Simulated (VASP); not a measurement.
# N₂: 2 changes to a working input (dipole of a molecule)

N₂, molecule in box, 2 atoms in the cell. PBE; PAW potentials N (PBE set).

This input works:

INCAR:
```
SYSTEM = N
ALGO = Normal
DIPOL = 0.5 0.5 0.5
EDIFF = 1E-6
ENCUT = 525
GGA = PE
IDIPOL = 4
ISMEAR = 0
ISYM = 0
LASPH = .True.
LCHARG = .False.
LDIPOL = .True.
LREAL = .False.
LVHAR = .True.
LWAVE = .False.
NELM = 120
PREC = Accurate
SIGMA = 0.01
```

KPOINTS:
```
Automatic mesh
0
Gamma
  1 1 1
  0 0 0
```

POSCAR:
```
N
1.0
   10.9500000000      0.0000000000      0.0000000000
    0.0000000000     10.9500000000      0.0000000000
    0.0000000000      0.0000000000     10.9500000000
N
2
Direct
    0.5434120796      0.4859827980      0.5223644673
    0.4565879204      0.5140172020      0.4776355327
```

Commands:
```
cat potpaw_PBE.64/N/POTCAR > POTCAR
mpirun -np 4 vasp_gam > vasp.out
```

Change A:

```
- ISMEAR = 0
- SIGMA = 0.01
+ ISMEAR = 1
+ SIGMA = 1.0
```

Change B:

Vacuum between images (Å): 10 becomes 2.

```
(POSCAR)
-   10.9500000000      0.0000000000      0.0000000000
-    0.0000000000     10.9500000000      0.0000000000
-    0.0000000000      0.0000000000     10.9500000000
+    2.9500000000      0.0000000000      0.0000000000
+    0.0000000000      2.9500000000      0.0000000000
+    0.0000000000      0.0000000000      2.9500000000
-    0.5434120796      0.4859827980      0.5223644673
-    0.4565879204      0.5140172020      0.4776355327
+    0.6611397531      0.4479700466      0.5830138702
+    0.3388602469      0.5520299534      0.4169861298
```

How does each of the changed runs end?

## Answer

- A: The run ends normally, but its results are wrong: forces off by up to 0.142 eV/Å. Smearing 1 eV wide.
- B: The run ends normally, but its results are wrong: forces off by up to 6.540 eV/Å; HOMO under the vacuum level 8.126 in place of 10.220 eV. Box far too small (2 Å between images).

The molecule overlaps its periodic images.

The working inputs serve as the yardstick here. Their own meshes and cutoffs needn't be converged.

Cost: 4 timed runs behind this (inputs of 2 atoms) took 1.3 s to 8.2 min of wall time each, on 4 MPI ranks of Intel Xeon Platinum 8259CL (Skylake/Cascade Lake). Among them: PBE relaxation, 8.2 min. The hosts were shared with other jobs, which can slow a run.
